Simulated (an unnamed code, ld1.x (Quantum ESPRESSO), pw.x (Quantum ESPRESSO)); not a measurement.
Equation-of-state test of one PAW potential (H (Z = 1))

hydrogen (H), PAW, made with ld1.x (Quantum ESPRESSO) 7.5 (PBEsol, scalar-relativistic). Core none, reference 1s1. Waves: 1s (bound): rcut 1.20, rcutus 1.50 bohr; 1s channel at 3.1 Ry: rcut 1.20, rcutus 1.50 bohr; 2p channel at -0.1 Ry: rc 1.45 bohr. Local part: the p channel. Core correction: none. Augmentation charge: PSQ, inside the norm-conserving radii.

Crystal test: diamond H in pw.x 7.5, no spin, 15³ k-points, Fermi–Dirac smearing 0.01 Ry, cutoffs 40/320 Ry. The reference is all-electron LAPW (unnamed code) with the same functional, mesh and smearing; V0 and B0 come from Birch–Murnaghan fits to the pressures at five volumes. Errors are pseudo minus all-electron; Δ is the rms difference of the E(V) curves that follow from these fits, minima aligned, over ±6 % about the mean V0. Mesh and smearing are coarse, so the numbers serve the comparison and aren't converged zero-temperature values; the lattice is a test structure that the element need not adopt.

All-electron: a0 = 2.994 Å (V0 = 3.35 Å³/atom), B0 = 95.5 GPa.

**Question.** How far does the potential miss the all-electron equation of state?

**Answer.** mean pressure error (GPa): +0.68; a0 (Å): 3.001; a0 error (%): +0.23; B0 error (%): -0.1; Δ (meV/atom): 0.5. The largest radius (1.50 bohr) exceeds half the bond length (1.22 bohr), so the spheres overlap, which is one possible source of error among others.

```csv
V (Å³/atom),P all-electron (GPa),P pseudo (GPa)
3.187,5.27,6.05
3.271,2.49,3.21
3.355,-0.03,0.65
3.439,-2.30,-1.67
3.523,-4.34,-3.76
```

**Question.** At the middle volume, how do free energy and pressure move when the wave cutoff is lowered (ecutrho held at 320 Ry)?

**Answer.**

```tsv
cutoff (Ry)	shift of F (meV/atom)	shift of P (GPa)
18	+8.0	-0.27
24	+3.5	+0.27
32	+1.4	+0.00
```

The run at the middle volume (120 k-points, 6 iterations) took about 1.9 s on one core of a shared host (Neoverse-V1, 32 threads, 247 GiB, load 13).
